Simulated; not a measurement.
Theory: DFT PBE, scalar-relativistic, plane waves, PAW. All cells share a 420 eV cutoff and Γ-centred k meshes spaced at most about 0.3 Å⁻¹ (about 0.25 or finer for metals, 2π included). No spin polarisation.

Each guess is relaxed in cell and atoms at zero pressure, on a coarse mesh first where it starts far from rest and then on a converged one. The steps can't lower the symmetry of the start, but it can rise. Energies are static (0 K, no zero-point motion).

Two unrelaxed guesses for Sc2GaN2:

A.

```cif
data_structure
_symmetry_space_group_name_H-M 'P4/mmm'
_symmetry_Int_Tables_number 123
_cell_length_a 3.5402
_cell_length_b 3.5402
_cell_length_c 4.1086
_cell_angle_alpha 90.000
_cell_angle_beta 90.000
_cell_angle_gamma 90.000
_cell_volume 51.49
loop_
_atom_site_label
_atom_site_type_symbol
_atom_site_symmetry_multiplicity
_atom_site_Wyckoff_symbol
_atom_site_fract_x
_atom_site_fract_y
_atom_site_fract_z
_atom_site_occupancy
Sc1 Sc 1 d 0.50000 0.50000 0.50000 1
Sc2 Sc 1 c 0.50000 0.50000 0.00000 1
Ga1 Ga 1 a 0.00000 0.00000 0.00000 1
N1 N 2 h 0.50000 0.50000 0.20546 1
```

B.

```cif
data_structure
_symmetry_space_group_name_H-M 'P-3m1'
_symmetry_Int_Tables_number 164
_cell_length_a 3.5240
_cell_length_b 3.5240
_cell_length_c 6.1486
_cell_angle_alpha 90.000
_cell_angle_beta 90.000
_cell_angle_gamma 120.000
_cell_volume 66.13
loop_
_atom_site_label
_atom_site_type_symbol
_atom_site_symmetry_multiplicity
_atom_site_Wyckoff_symbol
_atom_site_fract_x
_atom_site_fract_y
_atom_site_fract_z
_atom_site_occupancy
Sc1 Sc 2 d 0.66667 0.33333 0.71643 1
Ga1 Ga 1 a 0.00000 0.00000 0.00000 1
N1 N 2 d 0.66667 0.33333 0.37081 1
```

**Question.** Do they relax into the same structure? If not, which is lower?

**Answer.** No. B ends lower, by 1.49 eV/atom. A: P4/mmm at 10.3 Å³/atom → P4/mmm at 26.9 Å³/atom; B: P-3m1 at 13.2 Å³/atom → P-3m1 at 17.2 Å³/atom. Counting N atoms around Ga and Sc (those within 1.25 times the shortest such distance or 1.15 times the sum of covalent radii, 1.27 where that leaves under three; the shortest distance is added where it exceeds 1.18 times the sum of covalent radii), the end of A has Sc 2, Ga 8 from 3.5 Å and the end of B has Sc 4, Ga 6 from 3.5 Å. End of A. Conventional cell: a = 4.166 Å, c = 7.764 Å. Sc on its first site has 2 N at 1.92 Å; Ga is surrounded by 4 Sc at 2.95 Å; around N lie 2 Sc at 1.92–1.96 Å; 1 more site not described. End of B. Conventional cell: a = 3.599 Å, c = 7.657 Å. Around Sc lie 4 N at 2.08–2.19 Å, 3 Sc at 3.08 Å and 3 Ga at 3.40 Å; around Ga lie 6 Sc at 3.40 Å, 6 N at 3.47 Å and 6 Ga at 3.60 Å; N is surrounded by 4 Sc at 2.08–2.19 Å, 3 N at 2.96 Å and 3 Ga at 3.47 Å.

Cells without such a test can be saddle points. Shaken at random and relaxed again, the end of B falls into a cell with space group P-1 (No. 2), 128 meV/atom lower, so it is a saddle point or a shallow minimum. Neither end is the lowest form computed: that has space group I4/mmm (No. 139) and lies 239 meV/atom below the better end. A magnetic state wasn't ruled out in cells without spin, among them P-3m1, P4/mmm. Some candidate types were left out of the draw beforehand, so a known form may be missing.
